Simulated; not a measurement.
# Levels of theory on PaH3 (BiF3-type start)

The compound was started in one structure type and brought to zero pressure at each level (plane-wave PAW code unnamed, Gaussian smearing of 0.05 eV, scalar-relativistic unless SOC, spin–orbit coupling, is named). PBE+U (3 eV): U_eff = 3 eV on Pa 5f.

The start came from a table of structure types; no claim is made that the compound takes it.

The cell at PBEsol (neighbours within 15 % of each site's shortest distance, so a longer bond may be listed from one end only): It takes space group Fm-3m (No. 225, cubic). Conventional cell: a = 5.235 Å, b = 5.235 Å, c = 5.235 Å, α = 90.00°, β = 90.00°, γ = 90.00°. Pa (site symmetry m-3m) has 8 H at 2.27 Å as nearest neighbours. H (site symmetry m-3m) is surrounded by 8 H at 2.27 Å. H (site symmetry -43m) is surrounded by 4 Pa at 2.27 Å and 4 H at 2.27 Å.

| level | cutoff (eV) | k-mesh | final group | a (Å) | V (Å³/atom) | gap (eV) | B0 (GPa) | E_f (eV/atom) | largest moment (μB) | moments |
| --- | --- | --- | --- | --- | --- | --- | --- | --- | --- | --- |
| PBEsol | 420 | 10×10×10 | Fm-3m | 5.235 | 8.97 | metal | 126 | -0.28 | 0.91 | parallel |
| PBE‡ | 420 | 12×12×12 | Fm-3m | 5.301 | 9.31 | metal | 113 | -0.23 | 0.98 | parallel |

Q: Predict the results of PBE+U (3 eV) (420 eV, 10×10×10 mesh).

A: final group Fm-3m, a (Å) 5.445, V (Å³/atom) 10.09, gap (eV) metal, B0 (GPa) 89, largest moment (μB) 1.30, moments parallel (†).

Volumes against PBE: PBEsol −3.7 %, PBE+U (3 eV) +8.4 %. PBEsol < PBE is the usual order of volumes: a stronger gradient correction lowers the energy of inhomogeneous, expanded densities and so lengthens the bonds (here 1.3 % in length from PBEsol to PBE, a third of the change in volume). With the Hubbard U the volume changes by +8.4 %, the largest moment goes from 0.98 to 1.30 μB and no gap opens; the U localises the open shell and draws it out of the bonding, which widens the cell. A U of this size suits oxides; in a cell that is metallic at this level it probably overlocalises the f shell, so this row may be more error than cure. The formation energy spans 0.05 eV/atom over the functionals (PBEsol lowest, PBE highest); the spread holds the functional's effect on the elements as well as on the compound.

† A lower electronic state or magnetic order may exist, which would shift these entries. ‡ The elastic check found it unstable, so the cell may be held only by its symmetry; for metals the mesh of that check is too coarse to be sure. No mark: no distortion tried lowers the energy by 0.5 meV/atom or more (2 in metals), or none was tried. The magnetic order is the one that the runs kept or chose among a few; it needn't be the lowest. Spin–orbit coupling is left out, which matters for the heaviest elements here. The moments of Pa are spin moments without spin–orbit coupling; the orbital moment opposes the spin and is often the larger, so measured totals differ in size and sign. The PAW datasets were made for PBE. E_f is the formation energy from the elements run alike, at 0 K, without zero-point energy or any correction for the binding of gas molecules; it is good to about 0.01 eV/atom as a calculation, less where an element has an open f shell.

All runs used the PAW datasets of the set soft_2.

Cost: 21 of the runs behind this (inputs of 4 atoms) took 2 to 43 s of wall time each (median 5.6 s), on 2 to 4 threads of Arm Neoverse V2 or Intel Xeon Platinum 8488C (Sapphire Rapids), where recorded. For example: PBEsol single point (4 runs), 2 to 2.2 s each on 4 threads; PBE single point (7 runs), 4.5 to 5.7 s each on 2 threads; PBE+U single point (7 runs), 17 to 22 s each on 2 threads. Launch command of the longest: `dft run input.yaml --threads 2 --pin off --max-ram 2662MiB --backend cpu --events-out ev --progress --plain --runs-dir out`. Each time covers all that its run computed. Some hosts were shared, so the times are rough. The program was a development build.
